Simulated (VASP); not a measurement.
BaRhO3:

```
Ba Rh O
1.0
     4.10194    0.00000    0.00000
     0.00000    4.10194    0.00000
     0.00000    0.00000    4.10194
Ba Rh O
1 1 3
Cartesian
  2.0510 2.0510 2.0510
  0.0000 0.0000 0.0000
  0.0000 2.0510 0.0000
  2.0510 0.0000 0.0000
  0.0000 0.0000 2.0510
```

The cell was built by a generator and needn't be a form met in nature.

Base run:

```yaml
Program: VASP 6.6.1
Functional: r2SCAN
Potentials_or_basis: VASP PAW PBE potentials, release 64 (Ba_sv, Rh_pv, O)
Cutoff: 520 eV
k_mesh: 5 × 5 × 5
Occupations: fermi-dirac, width 0.15 eV
Spin: no spin polarisation
```

Its results: band gap on the k mesh none (metal or under the smearing width); pressure -7.4 GPa.

The run is repeated on the same cell with these changes: occupations from fermi-dirac, width 0.15 eV to fermi-dirac, width 0.1 eV; further incar settings from ALGO = Normal; EDIFF = 1e-07; NBANDS = 30 to ALGO = Normal; EDIFF = 1e-06; NBANDS = 30. What comes out?

Band gap on the k mesh none (metal or under the smearing width); pressure -7.8 GPa.

Caveats: the PAW data sets were made with another functional, which shifts forces and pressure a little; an odd number of electrons without spin polarisation forces a metal; a magnetic or distorted state may lie lower.

Run times: of two timed runs behind this (r2SCAN single point; inputs of 5 atoms), the shorter took 49 s of wall time and the longer 52 s, on one MPI rank of Intel Xeon Platinum 8488C (Sapphire Rapids). Launch command: `mpirun -np 1 vasp_std > vasp.out`. The hosts were shared with other jobs, which can slow a run.
